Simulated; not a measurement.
Computed with an electronic-structure code, DFT PBE, scalar-relativistic, plane waves, PAW. The screen uses 420 eV, coarse Γ-centred meshes (up to 0.6 Å⁻¹ on the start cell), Gaussian smearing of 0.2 eV, tolerances of 0.08 eV/Å and 0.8 GPa and 16 steps at most, with the symmetry of each start kept. No spin polarisation. Energies are free energies per atom, good to about 0.1 eV/atom between metallic cells, end volumes are rough, and groups of ends are read at 0.1 Å.

Two trial cells of Tl₂CdGeTe₄, not yet relaxed:

A.

Space group P6/mmm (No. 191). a = 5.389 Å, b = 5.389 Å, c = 11.517 Å, α = 90.00°, β = 90.00°, γ = 120.00°
```
atom  site  symmetry       x       y       z
  Tl    2d      -6m2  0.3333  0.6667  0.5000
  Cd    1a     6/mmm  0.0000  0.0000  0.0000
  Ge    1b     6/mmm  0.0000  0.0000  0.5000
  Te    2c      -6m2  0.3333  0.6667  0.0000
  Te    2e       6mm  0.0000  0.0000  0.2279
```

B.

Space group P3m1 (No. 156). a = 4.074 Å, b = 4.074 Å, c = 17.122 Å, α = 90.00°, β = 90.00°, γ = 120.00°
```tsv
atom	site	symmetry	x	y	z
Tl	1b	3m.	0.3333	0.6667	0.5968
Tl	1c	3m.	0.6667	0.3333	0.4032
Cd	1b	3m.	0.3333	0.6667	0.1760
Ge	1c	3m.	0.6667	0.3333	0.8240
Te	1b	3m.	0.3333	0.6667	0.8883
Te	1c	3m.	0.6667	0.3333	0.6841
Te	1b	3m.	0.3333	0.6667	0.3159
Te	1a	3m.	0.0000	0.0000	0.5000
```

Question: Does the order of the two change on relaxation?

Answer: As given, A is lower by 0.22 eV/atom. Relaxed, B is lower by 0.25 eV/atom, so the order turns round. A goes from P6/mmm at 36.2 Å³/atom to P6/mmm at 37.7 Å³/atom and gains 0.15 eV/atom. B goes from P3m1 at 30.8 Å³/atom to P3m1 at 38.8 Å³/atom and gains 0.62 eV/atom. The closest pair in A goes from Cd–Te at 2.62 Å to Ge–Te at 2.64 Å. The closest pair in B goes from Cd–Te and Ge–Te at 2.40 Å to Ge–Te at 2.64 Å. At the end: the shortest distance is 2.64 Å (Ge–Te) in A and 2.64 Å (Ge–Te) in B. The lowest end among all the guesses of this search lies 0.27 eV/atom under the better of the two.

Spin–orbit coupling, which can matter for Te and Tl, is left out.

Run times: of two of the runs behind this (PBE cell relaxation; inputs of 8 atoms), the shorter needed 27 s of wall time and the longer 66 s, on one thread of AMD EPYC 9R45 (Zen 5). Launch command: `dft run input.yaml --threads 1 --pin off --max-ram 2560MiB --backend cpu --events-out ev --progress --plain --runs-dir out`. The hosts were shared, and the program was a development build.
